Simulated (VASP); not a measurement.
Input of a VASP 6.6.1 run:

The input INCAR:

```
PREC = Accurate
ENCUT = 600
EDIFF = 1E-7
ISMEAR = -1
SIGMA = 0.05
LREAL = F
LASPH = T
NELM = 60
ALGO = Normal
ISIF = 3
LWAVE = F
LCHARG = F
GGA = RP
IBRION = 2
NSW = 60
EDIFFG = -0.01
```

Contents of KPOINTS:

```
Automatic mesh
0
Gamma
  10 10 10
```

File POSCAR:

```
RhO2
1.0
    0.0000000000      2.3967611300      2.3967611300
    2.3967611300      0.0000000000      2.3967611300
    2.3967611300      2.3967611300      0.0000000000
Rh O
1 2
Direct
    0.0000000000      0.0000000000      0.0000000000
    0.2500000000      0.2500000000      0.2500000000
    0.7500000000      0.7500000000      0.7500000000
```

Potentials or basis: VASP PAW PBE potentials, release 64 (Rh_pv, O).

Run with:

```console
$ cat potpaw_PBE.64/Rh_pv/POTCAR potpaw_PBE.64/O/POTCAR > POTCAR
$ mpirun -np 1 vasp_std > vasp.out
```

(1) Predict the relaxed cell.

(2) Predict the space group after relaxing (to 0.05 Å).

(3) Estimate the relaxed volume.

## Answers

(1) a = 3.499 Å, b = 3.499 Å, c = 3.499 Å, α = 60.00°, β = 60.00°, γ = 60.00°.

(2) Fm-3m (No. 225).

(3) 10.10 Å³/atom.

Caveat: the PAW data sets were made with another functional, which shifts forces and pressure a little; an odd number of electrons without spin polarisation forces a metal; a magnetic or distorted state may lie lower.

Time and hardware: the RPBE cell relaxation behind this (3 atoms in its input) took 50 s on one MPI rank of Intel Xeon 6975P-C (Granite Rapids). The host was shared, so the time is rough.
